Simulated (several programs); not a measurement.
What each method gives for InGaN2 (ordering on zincblende)

InGaN2, ordered on the zincblende lattice (P-4m2) with 4 atoms a cell, relaxed with r2SCAN in the unnamed code, was computed with several methods. The symmetry is P-4m2 (No. 115, tetragonal); conventional cell a = 3.340 Å, c = 4.792 Å, 13.36 Å³ an atom. Ga has 4 N at 1.97 Å; N has 2 Ga at 1.97 Å and 2 In at 2.14 Å; In has 4 N at 2.14 Å. (Calculated; spin-unpolarised; the phase may be known or hypothetical.)

```xyz
4
Lattice="3.3400 0.0000 0.0000 0.0000 3.3400 0.0000 0.0000 0.0000 4.7918" Properties=species:S:1:pos:R:3 pbc="T T T"
Ga    0.0000    0.0000    0.0000
N     0.0000    1.6700    1.0536
In    1.6700    1.6700    2.3959
N     1.6700    0.0000    3.7382
```

Gaps and times are for a single point on this cell; volume and bulk modulus come from each method's own relaxation or energy curve at fixed shape, which is too stiff where a cell has free coordinates or axes. Times are rough, from shared hosts (Arm Neoverse V1; Intel Xeon Processor @ 2.50GHz), and each method has its own mesh and cell size. A double dagger marks a value from a curve with shape and coordinates held. PM6 (MOPAC), PM7 (MOPAC), GFN2-xTB (tblite) treat a cluster of cells at its zone centre, which samples few k points: where these miss a band edge, the gap comes out too large for that reason alone. Gaps from k meshes are read at a limited set of points (mesh, symmetry points, PBE's band edges), so each method's own least gap may be somewhat smaller. xTB and the PM methods were fitted mostly to molecules, and can miss a solid's gap by electronvolts. Minimal bases can be far off for gaps. Times of the plane-wave ladder aren't listed, since it ran on unlike processors and cards. GLLB-SC's gap includes the derivative discontinuity. G0W0 is at finite bands, cutoff and mesh. d marks a direct gap, i an indirect one (no mark: not told apart), a dash a value that wasn't computed or didn't pass its checks.

| method | kind | gap (eV) | own volume (Å³/atom) | bulk modulus (GPa) | atoms computed | processor time |
| --- | --- | --- | --- | --- | --- | --- |
| light PBE (260 eV and a coarse mesh) | light plane-wave | 0.21 d | – | – | 4 | 1.6 s |
| PM7 (MOPAC) | semi-empirical | 6.52 | – | – | cluster | – |
| PM6 (MOPAC) | semi-empirical | 6.31 | – | – | cluster | – |
| GFN2-xTB (tblite) | tight binding | 1.00 | 12.35‡ | 121‡ | cluster | – |
| PBE | semilocal | 0.32 d | 13.79 | 143‡ | 4 | – |
| PBE/SZV (CP2K) | small basis | 0.41 d | – | – | 4 | – |
| GLLB-SC (GPAW) | model potential | 0.76 | – | – | 4 | – |
| PBE/single zeta (GPAW) | small basis | 0.49 d | – | – | 4 | – |
| r2SCAN | semilocal | 0.64 d | 13.36 | 165‡ | 4 | – |
| PBE/DZVP (CP2K) | small basis | 0.33 d | – | – | 4 | – |
| PBE+SOC | semilocal | 0.32 d | – | – | 4 | – |
| HSE06 | hybrid | 1.37 d | – | – | 4 | – |
| PBE0 | hybrid | 2.01 d | – | – | 4 | – |
| G0W0@r2SCAN (140 eV screening cutoff) | many-body | 0.99 | – | – | 4 | – |
| G0W0@HSE06 (140 eV screening cutoff) | many-body | 1.47 | – | – | 4 | – |
| G0W0@PBE (210 eV screening cutoff) | many-body | 0.79 | – | – | 4 | – |

Against HSE06 (1.37 eV) and with closed or daggered gaps left aside, the nearest gap at the points sampled is that of G0W0@HSE06 (140 eV screening cutoff) (+0.10 eV) and the farthest that of PM7 (MOPAC) (+5.15 eV). HSE06 is only a yardstick of convenience, and nearness to it can be luck.

Volumes against r2SCAN's: PBE +3.2 %.

Runs without a result: GFN1-xTB (tblite) (single point).

Only the rows marked +SOC include spin-orbit coupling.
